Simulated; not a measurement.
Static calculation, Gd2O3

System: Gd2O3, 5 atoms in the cell.

Input (lattice in Å, positions in fractions of it)
```yaml
crystal:
  lattice:
    - [3.74, 0, 0]
    - [-1.87, 3.238935010154, 0]
    - [0, 0, 5.88]
  atoms:
    - { symbol: Gd, position: [0.333333333333, 0.666666666667, 0.25], spin: 7 }
    - { symbol: Gd, position: [0.666666666667, 0.333333333333, 0.75], spin: -7 }
    - { symbol: O, position: [0, 0, 0] }
    - { symbol: O, position: [0.333333333333, 0.666666666667, 0.645] }
    - { symbol: O, position: [0.666666666667, 0.333333333333, 0.355] }
kpoints:
  mp_grid: { grid: [5, 5, 3] }
hamiltonian:
  xc: r2scan
  pseudopotentials:
    kind: all_electron
    nuclear_model: point
    lapw: { basis_error: "0.25 meV" }
scf:
  occupations: { method: fermi_dirac, width: 0.05 }
  convergence: { dr2_threshold: "1e-9 eV" }
  max_iter: 300
  lower_state_search: "off"
output:
  forces: true
  stress: true
  eigenvalues: true
magnetization:
  spin_polarized: true
```

The calculation used a development build, r²SCAN, all-electron LAPW, point nucleus.

Results

* Pressure: -0.53 GPa
* Largest force: 0.195 eV/Å on Gd1 and Gd2
* Net moment: 0.00 μB
* Gap on the mesh: 4.45 eV
* Electrons in bands: 96
* Irreducible k-points: 12
* CPU time: roughly 4 core-minutes on a shared host

```
atom  Fx (eV/Å)  Fy (eV/Å)  Fz (eV/Å)  moment (μB)
 Gd1      0.000      0.000     -0.195         6.96
 Gd2      0.000      0.000      0.195        -6.96
  O3      0.000      0.000      0.000         0.00
  O4      0.000      0.000      0.037         0.01
  O5      0.000      0.000     -0.037        -0.01
```
Site moments are counted near each atom and needn't add up to the net moment.

Stress tensor in GPa, compression positive:
```
-0.94  0.00  0.00
 0.00 -0.94  0.00
 0.00  0.00  0.30
```

A gap read on the mesh is an upper bound of this method's gap, since the mesh can miss a band edge. The cell is a model and need not be the structure known for this compound. Spin–orbit coupling is left out; with heavy elements it can shift the gap and split levels by tenths of an eV. With an open f shell the self-consistent state may not be the lowest one. Semilocal functionals give gaps that mostly lie well below measured ones.
